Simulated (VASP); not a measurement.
A run of VASP 6.6.1 is set up as follows.

POSCAR

```
BN
1.0
    2.6304372260      0.0000000000      0.0000000000
   -1.3152186130      2.2780254608      0.0000000000
    0.0000000000      0.0000000000     28.0000000000
B N
1 1
Direct
    0.3333333333      0.6666666667      0.5055357143
    0.6666666667      0.3333333333      0.4944642857
```

File INCAR.step1:

```
SYSTEM = BN
PREC = Accurate ; ENCUT = 520
ISMEAR = 0 ; SIGMA = 0.1
LREAL = .FALSE. ; LASPH = .TRUE.
NELM = 60 ; LDIPOL = .TRUE.
IDIPOL = 3 ; DIPOL = 0.5 0.5 0.500
NBANDS = 11 ; GGA = PE
ALGO = Normal ; EDIFF = 1E-4
LWAVE = .TRUE. ; LCHARG = .FALSE.
```

INCAR.step2

```
SYSTEM = BN
PREC = Accurate ; ENCUT = 520
EDIFF = 1E-7 ; ISMEAR = 0
SIGMA = 0.1 ; LREAL = .FALSE.
LASPH = .TRUE. ; NELM = 60
ALGO = Normal ; ISIF = 2
LWAVE = .FALSE. ; LCHARG = .TRUE.
LDIPOL = .TRUE. ; IDIPOL = 3
DIPOL = 0.5 0.5 0.500 ; METAGGA = R2SCAN
LMIXTAU = .TRUE. ; LELF = .TRUE.
LVHAR = .TRUE. ; LVACPOTAV = .TRUE.
NBANDS = 11 ; ISTART = 1
```

File KPOINTS:

```
Automatic mesh
0
G
  9 9 1
  0 0 0
```

Potentials or basis: VASP PAW PBE potentials, release 64 (B, N).

Command:

```sh
$ cat potpaw_PBE.64/B/POTCAR potpaw_PBE.64/N/POTCAR > POTCAR
$ cp INCAR.step1 INCAR
$ mpirun -np 1 vasp_std > vasp.out
$ cp INCAR.step2 INCAR
$ mpirun -np 1 vasp_std > vasp.out
```

**Question.** What does it give for the ionisation potential of the upper face?

**Answer.** 5.26 eV.

**Question.** What does it give for the band gap on the k mesh?

**Answer.** 4.19 eV, indirect (least direct gap 4.40 eV).

**Question.** What does it give for the largest force?

**Answer.** 4.682 eV/Å.

Forces on the atoms (eV/Å):
```
B    0.000  0.000 -4.682
N    0.000  0.000  4.682
```

Caveat: the PAW data sets were made with another functional, which shifts forces and pressure a little. r2SCAN opens gaps a little over a GGA but as a rule still falls short of measured ones.

The r2SCAN single point behind this (2 atoms in its input) took 2.1 min on one MPI rank of Intel Xeon Platinum 8488C (Sapphire Rapids). The host was shared, so the time is rough.
